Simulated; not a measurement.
HfSi2N4, HfSi2P4, HfSi2As4: one prototype (MoSi2N4-type monolayer), with N, P, As on the same site. Each was relaxed with r2SCAN in a PAW code, and the gaps are read on those cells (d direct, i indirect). The cells were built from prototypes, so some may not be known phases; no magnetic order is allowed.

| compound | a (Å) | gap, PBE (eV) | gap, r2SCAN (eV) | gap, PBE+SOC (eV) |
| --- | --- | --- | --- | --- |
| HfSi2N4 | 3.028 | 1.11 i (Γ → M) | 1.51 i (Γ → M) | 1.08 i (Γ → M) |
| HfSi2P4 | 3.616 | none (overlap 1.05) | none (overlap 0.90) | none (overlap 0.99) |
| HfSi2As4 | 3.764 | none (overlap 1.08) | none (overlap 0.88) | none (overlap 0.93) |

From HfSi2N4 to HfSi2P4, a changes by +0.588 Å. From HfSi2P4 to HfSi2As4, a changes by +0.148 Å.

Only the levels marked +SOC include spin-orbit coupling.

Overlapping bands make a metal at that level, for which these meshes are coarse; small forces, stresses and energy differences are uncertain.

For some runs the program warns that the potential is rough where the density is thin, which bears on empty states near the vacuum.

Run times: 15 timed runs behind this (inputs of 7 atoms) took 6.8 s to 2.3 min of wall time each (median 40 s), on 4 threads of Arm Neoverse V1 or Arm Neoverse V2. The hosts were shared, and the program was a development build.
